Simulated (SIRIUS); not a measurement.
# Ta2Rh (P4/mmm) in SIRIUS: further runs

The runs below take Ta2Rh through single point, with B86bPBE, B97-D, mPWLYP.

Program: SIRIUS 7.10.0. These are calculated values, not measurements. Logs are shortened: lines on timing, memory, paths and dates and some standing lists are left out, and cuts for length are marked. The log counts tension as positive stress, the text compression.

## 1. The structure

It takes space group P4/mmm (No. 123, tetragonal). The conventional cell has a = 4.033 Å, b = 4.033 Å, c = 2.657 Å, α = 90.00°, β = 90.00°, γ = 90.00°. Around Ta (site symmetry mmm) lie 4 Rh at 2.41 Å and 2 Ta at 2.66 Å. Rh (site symmetry 4/mmm) is surrounded by 8 Ta at 2.41 Å and 2 Rh at 2.66 Å.

The cell was built by a generator and needn't be a form met in nature.

## 2. Single point, B86bPBE

sirius.json

```json
{
  "control": {
    "processing_unit": "cpu",
    "verbosity": 2,
    "num_bands_to_print": 31,
    "print_forces": true,
    "print_stress": true
  },
  "parameters": {
    "electronic_structure_method": "pseudopotential",
    "xc_functionals": ["XC_GGA_X_B86_MGC", "XC_GGA_C_PBE"],
    "gk_cutoff": 9.4,
    "pw_cutoff": 18.8,
    "ngridk": [4, 4, 5],
    "shiftk": [0, 0, 0],
    "smearing": "fermi_dirac",
    "smearing_width": 0.0018374661,
    "num_bands": 31,
    "num_mag_dims": 0,
    "num_dft_iter": 100,
    "energy_tol": 1e-08,
    "density_tol": 1e-06
  },
  "iterative_solver": {
    "type": "davidson",
    "min_tolerance": 1e-09,
    "tolerance_scale": [0.1, 0.25]
  },
  "mixer": {
    "type": "anderson",
    "beta": 0.7,
    "max_history": 8
  },
  "settings": {
    "tol_ne": 1e-10,
    "pseudo_grid_cutoff": 6.5
  },
  "unit_cell": {
    "lattice_vectors": [
      [7.621886859257, 0.0, 0.0],
      [0.0, 7.621886859257, 0.0],
      [0.0, 0.0, 5.020965822519]
    ],
    "atom_coordinate_units": "lattice",
    "atom_types": ["Ta", "Rh"],
    "atom_files": {
      "Ta": "Ta.json",
      "Rh": "Rh.json"
    },
    "atoms": {
      "Ta": [
        [0.0, 0.5, 0.5],
        [0.5, 0.0, 0.5]
      ],
      "Rh": [
        [0.0, 0.0, 0.0]
      ]
    }
  }
}
```

Potentials or basis: PseudoDojo 0.4.1 PBE standard (scalar relativistic).

Started as:

```
> upf_to_json Ta.upf
> upf_to_json Rh.upf
> OMP_NUM_THREADS=1 sirius.scf --input=sirius.json --output=out.json --task=0
```

Log:

```text
[info] SIRIUS version : 7.10.0
[info] number of MPI ranks           : 1
[info] MPI grid                      : 1 1
[info] maximum number of OMP threads : 1
[fft] FFT context for density and potential
[fft] =====================================
[fft]   comm size                             : 1
[fft]   plane wave cutoff                     : 18.8
[fft]   grid size                             : 48 48 36   total : 82944
[fft]   grid limits                           : -23 24   -23 24   -17 18
[fft]   number of G-vectors within the cutoff : 16348
[fft]   local number of G-vectors             : 16348
[fft]   number of G-shells                    : 2390
[fft] FFT context for coarse grid
[fft] =====================================
[fft]   comm size                             : 1
[fft]   plane wave cutoff                     : 18.8
[fft]   grid size                             : 48 48 36   total : 82944
[fft]   grid limits                           : -23 24   -23 24   -17 18
[fft]   number of G-vectors within the cutoff : 16348
[fft]   local number of G-vectors             : 16348
[fft]   number of G-shells                    : 2390
[unit cell] lattice vectors
[unit cell]   a1 :       7.6218868593      0.0000000000      0.0000000000
[unit cell]   a2 :       0.0000000000      7.6218868593      0.0000000000
[unit cell]   a3 :       0.0000000000      0.0000000000      5.0209658225
[unit cell] reciprocal lattice vectors
[unit cell]   b1 :       0.8243608733      0.0000000000      0.0000000000
[unit cell]   b2 :       0.0000000000      0.8243608733      0.0000000000
[unit cell]   b3 :       0.0000000000      0.0000000000      1.2513897782
[unit cell] unit cell volume :       291.68376734 [a.u.^3]
[unit cell] 1/sqrt(omega)    :         0.05855229
[unit cell] MT volume        :         0.00000000 ( 0.00%)
[unit cell] IT volume        :       291.68376734 (100.00%)
[unit cell] number of atom types : 2
[unit cell] type id : 0 symbol : Ta mt_radius :  14.490000 num_atoms : 2
[unit cell] type id : 1 symbol : Rh mt_radius :  15.670000 num_atoms : 1
[unit cell] total number of atoms : 3
[unit cell] number of symmetry classes : 2
[unit cell] number of PAW atoms : 0
[unit cell] atom id  type id  class id             position                      vector_field
[unit cell] ------------------------------------------------------------------------------------------
[unit cell]      0        0        0      0.00000   0.50000   0.50000      0.00000   0.00000   0.00000
[unit cell]      1        0        0      0.50000   0.00000   0.50000      0.00000   0.00000   0.00000
[unit cell]      2        1        1      0.00000   0.00000   0.00000      0.00000   0.00000   0.00000
[unit cell] atom id         position (Cartesian, a.u.)
[unit cell] ---------------------------------------------
[unit cell]      0       0.000000    3.810943    2.510483
[unit cell]      1       3.810943    0.000000    2.510483
[unit cell]      2       0.000000    0.000000    0.000000
[unit cell] class id : 0 atom id : 0 1
[unit cell] class id : 1 atom id : 2
[unit cell] minimum bond length:     4.563531
[... 304 lines left out ...]
[diagonalize] ik:    3   -2.071523   -1.613180   -1.611335   -0.898366   -0.898332   -0.888680   -0.406727   -0.389884   -0.389229   -0.371566   -0.360606   -0.358622    0.572906    0.607980    0.637364    0.645512    0.716828    0.720017    0.761755    0.806007    0.830463    0.836739    0.879588    0.982396    0.997451    0.999036    1.022284    1.062669    1.088116    1.159186    1.183743
[diagonalize] ik:    4   -2.071487   -1.612475   -1.612252   -0.898322   -0.896854   -0.888630   -0.409614   -0.396769   -0.384160   -0.371419   -0.360281   -0.359600    0.597350    0.631501    0.662663    0.682345    0.720009    0.741324    0.753638    0.774755    0.798167    0.840056    0.852253    0.938656    0.964248    0.964469    0.983330    1.073757    1.074088    1.164152    1.168653
[diagonalize] ...
[diagonalize] ik:   13   -2.069783   -1.609536   -1.606569   -0.905142   -0.896594   -0.896266   -0.414561   -0.409186   -0.397523   -0.395688   -0.372421   -0.372161    0.622491    0.666306    0.668969    0.689512    0.722494    0.738628    0.762488    0.777315    0.817261    0.842538    0.906090    0.909885    0.993781    1.027604    1.048330    1.084314    1.190598    1.229945    1.279560
[diagonalize] ik:   14   -2.069782   -1.608058   -1.608031   -0.905844   -0.896942   -0.896252   -0.412894   -0.408529   -0.392833   -0.388129   -0.378220   -0.377528    0.603769    0.629415    0.668202    0.670442    0.730231    0.752656    0.760013    0.802534    0.862770    0.886702    0.918325    0.936991    0.955144    0.962477    1.036869    1.106349    1.123730    1.297387    1.329294
[diagonalize] ik:   15   -2.069782   -1.609091   -1.606993   -0.905893   -0.896595   -0.896567   -0.412630   -0.409001   -0.400297   -0.386366   -0.382715   -0.366213    0.606867    0.628012    0.654092    0.667807    0.673662    0.780144    0.793704    0.830240    0.849174    0.877386    0.896884    0.952209    0.955163    0.996359    1.058348    1.120656    1.199792    1.234363    1.235638
[diagonalize] ik:   16   -2.069781   -1.608038   -1.608025   -0.906608   -0.896928   -0.896567   -0.410808   -0.408482   -0.398916   -0.389526   -0.379117   -0.366037    0.592251    0.611747    0.630542    0.636789    0.671004    0.805100    0.814087    0.867599    0.872893    0.907477    0.910190    0.945005    0.967807    1.023961    1.043356    1.101263    1.115011    1.235720    1.247027
[diagonalize] ik:   17   -2.069780   -1.608018   -1.608018   -0.907338   -0.896913   -0.896913   -0.408434   -0.408434   -0.401737   -0.394298   -0.373626   -0.361080    0.582244    0.582244    0.617385    0.629978    0.633240    0.831712    0.860069    0.860069    0.868320    0.941503    0.982307    0.982307    1.012063    1.025977    1.066474    1.066474    1.114500    1.161024    1.161024
[find] Charges and magnetic moments
[find] --------------------------------------------------------------------------------
[find] total charge          : 43.000000
[find] Energy
[find] --------------------------------------------------------------------------------
[find] valence_eval_sum               :      -6.95095981
[find] <rho|V^{XC}>                   :     -36.80411818
[find] <rho|E^{XC}>                   :     -49.18233826
[find] <mag|B^{XC}>                   :       0.00000000
[find] <rho|V^{H}>                    :      90.52668400
[find] one-electron contribution      :     -60.67352563 (Ha),    -121.34705125 (Ry)
[find] hartree contribution           :      45.26334200
[find] xc contribution                :     -49.18233826
[find] ewald contribution             :    -182.85980595
[find] PAW contribution               :       0.00000000
[find] smearing (-TS)                 :      -0.00101181
[find] SCF correction                 :       0.00000452
[find] Total energy                   :    -247.45232332 (Ha),    -494.90464664 (Ry)
[find] Free energy (E-TS)             :    -247.45333512 (Ha),    -494.90667025 (Ry)
[find] band gap (eV)                  :       0.00000000
[find] Efermi                         :       0.87721429
[find] iteration : 11, RMS : 9.090490133126e-08, energy difference : 6.856225809315e-09
[find] Hartree energy of density residual : 8.426041538857e-12
[find] bands are converged : true
[find] iterative solver converged : true
[find] converged after 12 SCF iterations!
[find] Charges and magnetic moments
[find] --------------------------------------------------------------------------------
[find] total charge          : 43.000000
[find] Energy
[find] --------------------------------------------------------------------------------
[find] valence_eval_sum               :      -6.95095981
[find] <rho|V^{XC}>                   :     -36.80411818
[find] <rho|E^{XC}>                   :     -49.18233826
[find] <mag|B^{XC}>                   :       0.00000000
[find] <rho|V^{H}>                    :      90.52668400
[find] one-electron contribution      :     -60.67352563 (Ha),    -121.34705125 (Ry)
[find] hartree contribution           :      45.26334200
[find] xc contribution                :     -49.18233826
[find] ewald contribution             :    -182.85980595
[find] PAW contribution               :       0.00000000
[find] smearing (-TS)                 :      -0.00101181
[find] SCF correction                 :       0.00000452
[find] Total energy                   :    -247.45232332 (Ha),    -494.90464664 (Ry)
[find] Free energy (E-TS)             :    -247.45333512 (Ha),    -494.90667025 (Ry)
[find] band gap (eV)                  :       0.00000000
[find] Efermi                         :       0.87721429
[ground_state] === stress tensor components [kbar] ===
[ground_state] === stress_kin ===
[ground_state] -50212.921562    0.000000    0.000000
[ground_state]     0.000000-50212.921562    0.000000
[ground_state]     0.000000    0.000000-50194.687361
[ground_state] === stress_har ===
[ground_state] -9029.484366    0.000000    0.000000
[ground_state]     0.000000-9029.484366    0.000000
[ground_state]     0.000000    0.000000-27596.411263
[ground_state] === stress_ewald ===
[ground_state] 70565.210823    0.000000    0.000000
[ground_state]     0.00000070565.210823   -0.000000
[ground_state]     0.000000   -0.00000043313.182323
[ground_state] === stress_vloc ===
[ground_state]  -505.244630    0.000000   -0.000000
[ground_state]     0.000000 -505.244630    0.000000
[ground_state]    -0.000000    0.00000045167.732510
[ground_state] === stress_xc ===
[ground_state] -11991.109007    0.000000   -0.000000
[ground_state]     0.000000-11991.109007    0.000000
[ground_state]    -0.000000    0.000000-12002.269578
[ground_state] === stress_core ===
[ground_state] 23727.817382    0.000000    0.000000
[ground_state]     0.00000023727.817382    0.000000
[ground_state]     0.000000    0.00000023733.579659
[ground_state] === stress_nonloc ===
[ground_state] -23574.529848    0.000000    0.000000
[ground_state]     0.000000-23574.529848    0.000000
[ground_state]     0.000000    0.000000-23614.375165
[ground_state] === stress_us_nl ===
[ground_state] -23574.529848    0.000000    0.000000
[ground_state]     0.000000-23574.529848    0.000000
[ground_state]     0.000000    0.000000-23614.375165
[ground_state] === stress_total ===
[ground_state] -1020.261207    0.000000   -0.000000
[ground_state]     0.000000-1020.261207    0.000000
[ground_state]    -0.000000    0.000000-1193.248875
[ground_state] ==== total Forces in Ha/bohr =====
[ground_state] atom:    0, force:       0.0000000      0.0000000      0.0000000
[ground_state] atom:    1, force:       0.0000000      0.0000000      0.0000000
[ground_state] atom:    2, force:       0.0000000      0.0000000      0.0000000
[ground_state] ==== ultrasoft contribution from Qij =====
[ground_state] atom:    0, force:       0.0000000      0.0000000      0.0000000
[ground_state] atom:    1, force:       0.0000000      0.0000000      0.0000000
[ground_state] atom:    2, force:       0.0000000      0.0000000      0.0000000
[ground_state] ==== non-local contribution from Beta-projector =====
[ground_state] atom:    0, force:       0.0000000      0.0000000      0.0000000
[ground_state] atom:    1, force:       0.0000000      0.0000000      0.0000000
[ground_state] atom:    2, force:       0.0000000      0.0000000      0.0000000
[ground_state] ==== contribution from local potential =====
[ground_state] atom:    0, force:       0.0000000      0.0000000      0.0000000
[ground_state] atom:    1, force:       0.0000000      0.0000000      0.0000000
[ground_state] atom:    2, force:       0.0000000      0.0000000      0.0000000
[ground_state] ==== contribution from core density =====
[ground_state] atom:    0, force:       0.0000000      0.0000000      0.0000000
[ground_state] atom:    1, force:       0.0000000      0.0000000      0.0000000
[ground_state] atom:    2, force:       0.0000000      0.0000000      0.0000000
[ground_state] ==== Ewald forces from ions =====
[ground_state] atom:    0, force:       0.0000000      0.0000000      0.0000000
[ground_state] atom:    1, force:       0.0000000      0.0000000      0.0000000
[ground_state] atom:    2, force:       0.0000000      0.0000000      0.0000000
[~DFT_ground_state] local op. applied: 15140
[~DFT_ground_state] evp. work count: 1984.25
[~DFT_ground_state] number of iterative solver steps: 660
```

Run time: 58 s. Hardware: 1 thread of Arm Neoverse V2, shared host; peak memory 0.37 GiB.

What came out:

| Property | Result |
| --- | --- |
| Free energy | -6733.5483 eV |
| Pressure | 107.8 GPa |
| Band gap on the k mesh | none (metal or under the smearing width) |

Caveat: the k mesh is coarse (spacing up to 0.47 Å⁻¹), so the values aren't converged; the pressure on the cell as given is tens of GPa; the potentials were made for another functional, which shifts forces and pressure.

(Continued in part 2 of 2.)
